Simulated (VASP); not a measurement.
# AlAs in VASP: one cell, several levels of theory

What does VASP give for AlAs in the zincblende structure, under +1.0 % biaxial strain in x and y, free along z, the cell held fixed? Runs: PBE, r2SCAN. The results are then set beside those of the unnamed code for the same cell.

Program: VASP 6.6.1. PAW datasets, plane waves. (Simulation; spin polarisation is off.)

### 1 Starting point

The cell comes from an earlier relaxation with r2SCAN in another program, then strained, with the atoms relaxed again.

The symmetry is I-4m2 (No. 119, tetragonal); conventional cell a = 4.055 Å, c = 5.623 Å, 23.12 Å³ an atom. Near Al stand 4 As at 2.47 Å; near As stand 4 Al at 2.47 Å.

Structure file:

```
CELL_PARAMETERS angstrom
0.00000 2.86731 2.81172
2.86731 0.00000 2.81172
2.86731 2.86731 0.00000
ATOMIC_POSITIONS crystal
Al 0.00000 0.00000 0.00000
As 0.25000 0.25000 0.25000
```

### 2 PBE at this geometry

INCAR reads:

```
ENCUT = 520.000000
SIGMA = 0.020000
EDIFF = 1.00e-07
GGA = PE
PREC = Accurate
IBRION = -1
ISIF = 2
ISMEAR = -1
NBANDS = 11
NELM = 120
NSW = 0
LASPH = .TRUE.
LCHARG = .FALSE.
LWAVE = .FALSE.
LREAL = .FALSE.
```

KPOINTS reads:

```
KPOINTS created by Atomic Simulation Environment
0
Gamma
8 8 8
0 0 0
```

KPOINTS_OPT reads:

```
special points
6
Reciprocal
0.0000000000 0.0000000000 0.0000000000 1
-0.5000000000 -0.5000000000 0.0000000000 1
-0.3750000000 -0.3750000000 0.2500000000 1
-0.3750000000 0.0000000000 0.3750000000 1
0.0000000000 0.0000000000 0.5000000000 1
-0.5000000000 -0.2500000000 0.2500000000 1
```

POSCAR reads:

```
Al As
 1.0000000000000000
     0.0000000000000000    2.8673138842000001    2.8117171924000002
     2.8673138842000001    0.0000000000000000    2.8117171924000002
     2.8673138842000001    2.8673138842000001    0.0000000000000000
 Al  As
   1   1
Cartesian
  0.0000000000000000  0.0000000000000000  0.0000000000000000
  1.4336569421000001  1.4336569421000001  1.4058585962000001
```

Potentials: the recommended PBE PAW datasets, 8 valence electrons in the neutral cell.

Launch:

```
$ mpirun -np 1 vasp_std
```

Standard output, without the iteration lines:

```text
POSCAR found type information on POSCAR AlAs
 POSCAR found :  2 types and       2 ions
 LDA part: xc-table for (Slater+PW92), standard interpolation
 POSCAR, INCAR and KPOINTS ok, starting setup
 FFT: planning ... GRIDC
 FFT: planning ... GRID_SOFT
 FFT: planning ... GRID
 WAVECAR not read
 entering main loop
 Start KPOINTS_OPT (optional k-point list driver)
k-point batch [1-6\6]
```

OSZICAR:

```text
N       E                     dE             d eps       ncg     rms          rms(c)
DAV:   1     0.140156234809E+02    0.14016E+02   -0.29015E+03  1298   0.538E+02
DAV:   2    -0.856169662385E+01   -0.22577E+02   -0.21622E+02  1618   0.867E+01
DAV:   3    -0.959341770807E+01   -0.10317E+01   -0.10297E+01  1664   0.186E+01
DAV:   4    -0.960101827342E+01   -0.76006E-02   -0.76001E-02  1521   0.185E+00
DAV:   5    -0.960116746228E+01   -0.14919E-03   -0.14919E-03  1596   0.255E-01    0.317E+00
DAV:   6    -0.941351987505E+01    0.18765E+00   -0.33897E-01  1454   0.209E+00    0.183E+00
DAV:   7    -0.938179156257E+01    0.31728E-01   -0.16458E-01  1508   0.159E+00    0.676E-01
DAV:   8    -0.938238081950E+01   -0.58926E-03   -0.11162E-02  1436   0.491E-01    0.110E-01
DAV:   9    -0.938249033645E+01   -0.10952E-03   -0.41522E-04  1586   0.116E-01    0.618E-02
DAV:  10    -0.938262785896E+01   -0.13752E-03   -0.18604E-04  1449   0.726E-02    0.717E-03
DAV:  11    -0.938263150820E+01   -0.36492E-05   -0.20816E-05  1569   0.194E-02    0.565E-03
DAV:  12    -0.938263149418E+01    0.14021E-07   -0.20640E-06  1518   0.699E-03    0.176E-03
DAV:  13    -0.938263169264E+01   -0.19846E-06   -0.17766E-07  1568   0.224E-03    0.145E-03
DAV:  14    -0.938263167998E+01    0.12659E-07   -0.30324E-08   812   0.767E-04
   1 F= -.93826317E+01 E0= -.93826317E+01  d E =-.139928E-10
       N       E                     dE             ncg
DAV:   1     0.905888467953E+03   -0.12400E+04      132
DAV:   2     0.771263353109E+03   -0.13463E+03      201
DAV:   3     0.766548036536E+03   -0.47153E+01      178
DAV:   4     0.766514008297E+03   -0.34028E-01      170
DAV:   5     0.766513317860E+03   -0.69044E-03      150
DAV:   6     0.766513296453E+03   -0.21407E-04      178
DAV:   7     0.766513295858E+03   -0.59568E-06      158
DAV:   8     0.766513295836E+03   -0.21096E-07      149
```

The lines after F= are the extra pass for the points of KPOINTS_OPT, at fixed density; their E is not a total energy.

Parts of OUTCAR:

```text
k-points           NKPTS =     59   k-points in BZ     NKDIM =     59   number of bands    NBANDS=     11

   NELECT =       8.0000    total number of electrons

   dimension x,y,z NGX =    30 NGY =   30 NGZ =   30
   dimension x,y,z NGXF=    60 NGYF=   60 NGZF=   60

  energy-cutoff  :      520.00
  volume of cell :       46.23
      direct lattice vectors                 reciprocal lattice vectors
     0.000000000  2.867313884  2.811717192    -0.174379234  0.174379234  0.177827273
     2.867313884  0.000000000  2.811717192     0.174379234 -0.174379234  0.177827273
     2.867313884  2.867313884  0.000000000     0.174379234  0.174379234 -0.177827273

 k-points in reciprocal lattice and weights: KPOINTS created by Atomic Simulation Env
   0.00000000  0.00000000  0.00000000       0.002
   0.12500000  0.00000000  0.00000000       0.016
   0.25000000  0.00000000  0.00000000       0.016
   0.37500000  0.00000000  0.00000000       0.016
   0.50000000  0.00000000  0.00000000       0.008
   0.12500000  0.12500000  0.00000000       0.004
   0.25000000  0.12500000  0.00000000       0.016
   0.37500000  0.12500000  0.00000000       0.016
[... 51 more k-points ...]

 E-fermi :   4.1597

 k-point     1 :       0.0000    0.0000    0.0000
  band No.  band energies     occupation
      1      -8.0302      2.00000
      2       3.6968      2.00000
      3       3.6968      2.00000
      4       3.7891      2.00000
      5       5.6327      0.00000
      6       7.9615      0.00000
      7       7.9940      0.00000
      8       7.9940      0.00000
      9      12.4942      0.00000
     10      12.5267      0.00000
     11      12.8688      0.00000

 k-point     2 :       0.1250    0.0000    0.0000
  band No.  band energies     occupation
      1      -7.8810      2.00000
      2       2.3021      2.00000
      3       3.5300      2.00000
      4       3.6095      2.00000
      5       6.4068      0.00000
      6       8.2338      0.00000
      7       8.2658      0.00000
      8       8.3816      0.00000
      9      11.9797      0.00000
     10      12.2316      0.00000
     11      13.2173      0.00000

 k-point     3 :       0.2500    0.0000    0.0000
  band No.  band energies     occupation
      1      -7.4678      2.00000
      2       0.3760      2.00000
      3       3.2001      2.00000
      4       3.3135      2.00000
      5       6.2592      0.00000
      6       8.5681      0.00000
      7       8.6354      0.00000
      8      10.0689      0.00000
      9      11.9675      0.00000
     10      12.0346      0.00000
     11      13.0831      0.00000

 k-point     4 :       0.3750    0.0000    0.0000
  band No.  band energies     occupation
      1      -6.9357      2.00000
      2      -1.1401      2.00000
      3       2.9358      2.00000
      4       3.0774      2.00000
      5       5.9200      0.00000
      6       8.4336      0.00000
      7       8.5799      0.00000
      8      11.3798      0.00000
      9      13.1504      0.00000
     10      13.3200      0.00000
     11      13.4238      0.00000

 k-point     5 :       0.5000    0.0000    0.0000
  band No.  band energies     occupation
      1      -6.6532      2.00000
      2      -1.7596      2.00000
      3       2.8395      2.00000
      4       2.9917      2.00000
      5       5.7908      0.00000
      6       8.3169      0.00000
      7       8.4793      0.00000
      8      11.4447      0.00000
      9      14.7095      0.00000
     10      15.1634      0.00000
     11      15.2890      0.00000

 k-point     6 :       0.1250    0.1250    0.0000
  band No.  band energies     occupation
      1      -7.8264      2.00000
      2       2.3845      2.00000
      3       3.1968      2.00000
      4       3.1968      2.00000
      5       7.0653      0.00000
      6       7.3171      0.00000
      7       8.7879      0.00000
      8       8.7879      0.00000
      9      11.2938      0.00000
     10      12.8048      0.00000
     11      13.6225      0.00000

 k-point     7 :       0.2500    0.1250    0.0000
  band No.  band energies     occupation
      1      -7.4949      2.00000
      2       0.8773      2.00000
      3       2.8058      2.00000
      4       2.9032      2.00000
      5       6.9814      0.00000
      6       7.7702      0.00000
      7       9.3633      0.00000
      8       9.4023      0.00000
      9      11.3228      0.00000
     10      12.9324      0.00000
     11      14.2885      0.00000

[... the tables of k-points 8 to 59 left out ...]

  Total        0.2753961      0.2753961      0.5703805      0.0000000      0.0000000      0.0000000
  in kB        9.5436900      9.5436900     19.7661992      0.0000000      0.0000000      0.0000000
  external PRESSURE =      12.9511931 kB  Pullay stress =       0.0000000 kB

 POSITION                                       TOTAL-FORCE (eV/Angst)
 -----------------------------------------------------------------------------------
      0.00000      0.00000      0.00000         0.000000      0.000000      0.000000
      1.43366      1.43366      1.40586        -0.000000     -0.000000     -0.000000
 -----------------------------------------------------------------------------------
    total drift:                               -0.000000     -0.000000     -0.000000

  FREE ENERGIE OF THE ION-ELECTRON SYSTEM (eV)
  ---------------------------------------------------
  free  energy   TOTEN  =        -9.3826316800 eV

  energy  without entropy=       -9.3826316800  energy(sigma->0) =       -9.38263168
```

Hardware: 1 MPI rank of Intel Xeon Platinum 8488C, shared host.

The levels at the points of KPOINTS_OPT are read from vasprun.xml.

Near the gap, in eV above the top of the last filled band v; c is the band after it:

```csv
point,v−1,v,c,c+1
Γ,-0.09,0.00,1.84,4.17
X,-2.28,-2.28,1.35,2.11
U,-3.40,-1.92,2.09,4.71
K,-3.40,-1.78,2.23,4.95
L,-0.95,-0.80,2.00,4.53
W,-3.16,-2.82,4.19,5.39
```

Gap with PBE: 1.35 eV, valence top at Γ, conduction bottom at X. Least direct gap: 1.84 eV. Pressure: 1.30 GPa; the forces vanish within 0.01 eV/Å.

### 3 r2SCAN at this geometry

INCAR reads:

```
ENCUT = 520.000000
SIGMA = 0.010000
EDIFF = 1.00e-07
ALGO = Normal
METAGGA = R2SCAN
PREC = Accurate
IBRION = -1
ISIF = 2
ISMEAR = 0
NBANDS = 11
NELM = 120
NSW = 0
LASPH = .TRUE.
LCHARG = .FALSE.
LWAVE = .FALSE.
LREAL = .FALSE.
```

KPOINTS is that of step 2.

KPOINTS_OPT is that of step 2.

POSCAR is that of step 2.

Launch:

```
$ mpirun -np 1 vasp_std
```

Printed to the terminal (iteration lines stand in OSZICAR):

```text
POSCAR found type information on POSCAR AlAs
 POSCAR found :  2 types and       2 ions
 -----------------------------------------------------------------------------
|                                                                             |
|                                                                             |
|     You enforced a specific xc type in the INCAR file but a different       |
|     I HOPE YOU KNOW WHAT YOU ARE DOING!                                     |
|                                                                             |
 -----------------------------------------------------------------------------

 LDA part: xc-table for (None), standard interpolation
 POSCAR, INCAR and KPOINTS ok, starting setup
 FFT: planning ... GRIDC
 FFT: planning ... GRID_SOFT
 FFT: planning ... GRID
 WAVECAR not read
 entering main loop
 Start KPOINTS_OPT (optional k-point list driver)
k-point batch [1-6\6]
```

OSZICAR:

```text
N       E                     dE             d eps       ncg     rms          rms(c)
DAV:   1     0.717019779240E+00    0.71702E+00   -0.30007E+03  1298   0.555E+02
DAV:   2    -0.228524339896E+02   -0.23569E+02   -0.22607E+02  1629   0.899E+01
DAV:   3    -0.239326801790E+02   -0.10802E+01   -0.10781E+01  1665   0.194E+01
DAV:   4    -0.239406434325E+02   -0.79633E-02   -0.79628E-02  1498   0.194E+00
DAV:   5    -0.239408075361E+02   -0.16410E-03   -0.16410E-03  1628   0.275E-01    0.430E+00
DAV:   6    -0.226819454471E+02    0.12589E+01   -0.63788E-01  1461   0.352E+00    0.249E+00
DAV:   7    -0.226856930980E+02   -0.37477E-02   -0.17950E-01  1457   0.195E+00    0.103E+00
DAV:   8    -0.226919599236E+02   -0.62668E-02   -0.11748E-02  1599   0.676E-01    0.183E-01
DAV:   9    -0.226918444474E+02    0.11548E-03   -0.12641E-03  1552   0.156E-01    0.127E-01
DAV:  10    -0.226918876148E+02   -0.43167E-04   -0.12888E-04  1511   0.859E-02    0.400E-02
DAV:  11    -0.226918845504E+02    0.30644E-05   -0.94983E-06  1504   0.150E-02    0.199E-02
DAV:  12    -0.226918858289E+02   -0.12785E-05   -0.50159E-06  1499   0.918E-03    0.383E-03
DAV:  13    -0.226918860056E+02   -0.17671E-06   -0.81659E-07  1445   0.377E-03    0.727E-04
DAV:  14    -0.226918859175E+02    0.88143E-07   -0.27107E-08   820   0.103E-03
   1 F= -.22691886E+02 E0= -.22691886E+02  d E =-.100554E-42
       N       E                     dE             ncg
DAV:   1     0.896645206551E+03   -0.12492E+04      132
DAV:   2     0.754005518514E+03   -0.14264E+03      193
DAV:   3     0.749045893483E+03   -0.49596E+01      178
DAV:   4     0.749006665033E+03   -0.39228E-01      167
DAV:   5     0.749005764882E+03   -0.90015E-03      150
DAV:   6     0.749005734425E+03   -0.30457E-04      167
DAV:   7     0.749005733575E+03   -0.85017E-06      172
DAV:   8     0.749005733544E+03   -0.31756E-07      143
```

Parts of OUTCAR:

```text
k-points           NKPTS =     59   k-points in BZ     NKDIM =     59   number of bands    NBANDS=     11

   NELECT =       8.0000    total number of electrons

   dimension x,y,z NGX =    30 NGY =   30 NGZ =   30
   dimension x,y,z NGXF=    60 NGYF=   60 NGZF=   60

  energy-cutoff  :      520.00
  volume of cell :       46.23
      direct lattice vectors                 reciprocal lattice vectors
     0.000000000  2.867313884  2.811717192    -0.174379234  0.174379234  0.177827273
     2.867313884  0.000000000  2.811717192     0.174379234 -0.174379234  0.177827273
     2.867313884  2.867313884  0.000000000     0.174379234  0.174379234 -0.177827273

 k-points in reciprocal lattice and weights: KPOINTS created by Atomic Simulation Env
   0.00000000  0.00000000  0.00000000       0.002
   0.12500000  0.00000000  0.00000000       0.016
   0.25000000  0.00000000  0.00000000       0.016
   0.37500000  0.00000000  0.00000000       0.016
   0.50000000  0.00000000  0.00000000       0.008
   0.12500000  0.12500000  0.00000000       0.004
   0.25000000  0.12500000  0.00000000       0.016
   0.37500000  0.12500000  0.00000000       0.016
[... 51 more k-points ...]

 E-fermi :   3.6616

 k-point     1 :       0.0000    0.0000    0.0000
  band No.  band energies     occupation
      1      -8.7063      2.00000
      2       3.4713      2.00000
      3       3.4713      2.00000
      4       3.5680      2.00000
      5       6.0421      0.00000
      6       8.1557      0.00000
      7       8.1911      0.00000
      8       8.1911      0.00000
      9      12.8063      0.00000
     10      13.1251      0.00000
     11      13.1654      0.00000

 k-point     2 :       0.1250    0.0000    0.0000
  band No.  band energies     occupation
      1      -8.5499      2.00000
      2       2.1183      2.00000
      3       3.3012      2.00000
      4       3.3847      2.00000
      5       6.7406      0.00000
      6       8.4444      0.00000
      7       8.4741      0.00000
      8       8.6297      0.00000
      9      12.2738      0.00000
     10      12.5357      0.00000
     11      13.8487      0.00000

 k-point     3 :       0.2500    0.0000    0.0000
  band No.  band energies     occupation
      1      -8.1170      2.00000
      2       0.1256      2.00000
      3       2.9616      2.00000
      4       3.0804      2.00000
      5       6.5488      0.00000
      6       8.7854      0.00000
      7       8.8563      0.00000
      8      10.4493      0.00000
      9      12.2890      0.00000
     10      12.3563      0.00000
     11      13.6242      0.00000

 k-point     4 :       0.3750    0.0000    0.0000
  band No.  band energies     occupation
      1      -7.5601      2.00000
      2      -1.4586      2.00000
      3       2.6870      2.00000
      4       2.8354      2.00000
      5       6.1977      0.00000
      6       8.6371      0.00000
      7       8.7896      0.00000
      8      11.7970      0.00000
      9      13.5831      0.00000
     10      13.7324      0.00000
     11      13.9791      0.00000

 k-point     5 :       0.5000    0.0000    0.0000
  band No.  band energies     occupation
      1      -7.2649      2.00000
      2      -2.1066      2.00000
      3       2.5865      2.00000
      4       2.7461      2.00000
      5       6.0652      0.00000
      6       8.5128      0.00000
      7       8.6816      0.00000
      8      11.8622      0.00000
      9      15.3415      0.00000
     10      15.7273      0.00000
     11      15.8772      0.00000

 k-point     6 :       0.1250    0.1250    0.0000
  band No.  band energies     occupation
      1      -8.4926      2.00000
      2       2.2298      2.00000
      3       2.9624      2.00000
      4       2.9624      2.00000
      5       7.3807      0.00000
      6       7.5351      0.00000
      7       9.0174      0.00000
      8       9.0174      0.00000
      9      11.5965      0.00000
     10      13.1017      0.00000
     11      14.2694      0.00000

 k-point     7 :       0.2500    0.1250    0.0000
  band No.  band energies     occupation
      1      -8.1452      2.00000
      2       0.6565      2.00000
      3       2.5592      2.00000
      4       2.6814      2.00000
      5       7.2010      0.00000
      6       8.0597      0.00000
      7       9.6192      0.00000
      8       9.6601      0.00000
      9      11.6944      0.00000
     10      13.2723      0.00000
     11      14.8739      0.00000

[... the tables of k-points 8 to 59 left out ...]

  Total       -0.3471778     -0.3471778     -0.0114954      0.0000000      0.0000000      0.0000000
  in kB      -12.0312395    -12.0312395     -0.3983649      0.0000000      0.0000000      0.0000000
  external PRESSURE =      -8.1536146 kB  Pullay stress =       0.0000000 kB

 POSITION                                       TOTAL-FORCE (eV/Angst)
 -----------------------------------------------------------------------------------
      0.00000      0.00000      0.00000        -0.000000     -0.000000     -0.000000
      1.43366      1.43366      1.40586         0.000000      0.000000      0.000000
 -----------------------------------------------------------------------------------
    total drift:                               -0.000002     -0.000002     -0.000001

  FREE ENERGIE OF THE ION-ELECTRON SYSTEM (eV)
  ---------------------------------------------------
  free  energy   TOTEN  =       -22.6918859175 eV

  energy  without entropy=      -22.6918859175  energy(sigma->0) =      -22.69188592
```

Hardware: 1 MPI rank of Intel Xeon Platinum 8488C, shared host.

The levels at the points of KPOINTS_OPT are read from vasprun.xml.

Near the gap, in eV above the top of the last filled band v; c is the band after it:

| point | v−1 | v | c | c+1 |
| --- | --- | --- | --- | --- |
| Γ | -0.10 | 0.00 | 2.47 | 4.59 |
| X | -2.35 | -2.35 | 1.69 | 2.49 |
| U | -3.48 | -1.98 | 2.47 | 5.17 |
| K | -3.48 | -1.84 | 2.62 | 5.41 |
| L | -0.98 | -0.82 | 2.50 | 4.94 |
| W | -3.25 | -2.88 | 4.58 | 5.91 |

r2SCAN gives an indirect gap of 1.69 eV, from Γ to X; the least direct gap is 2.47 eV. The pressure is -0.82 GPa; the forces vanish within 0.01 eV/Å.

### 4 Summary

```
 level  gap (eV)  pressure (GPa)  unnamed: gap (eV)  unnamed: pressure (GPa)
   PBE      1.35            1.30              1.36                    1.13
r2SCAN      1.69           -0.82              1.70                   -0.77
```

The gap spans 1.35 eV (PBE) to 1.69 eV (r2SCAN). The pressure is highest with PBE (1.3 GPa) and lowest with r2SCAN (-0.8 GPa), which orders the cells that they would relax to. The two programs agree on the gap within 0.02 eV, far less than the spread between functionals. The two codes have different PAW datasets and cutoffs. VASP's cell holds 8 valence electrons and the unnamed code's 18.

Wall times with 2 atoms in the input: PBE single point, 28 s; r2SCAN single point, 95 s. They ran on one MPI rank of Intel Xeon Platinum 8488C. The times give a sense of scale, and aren't a controlled comparison. The machines were shared with other jobs, which can slow a run.
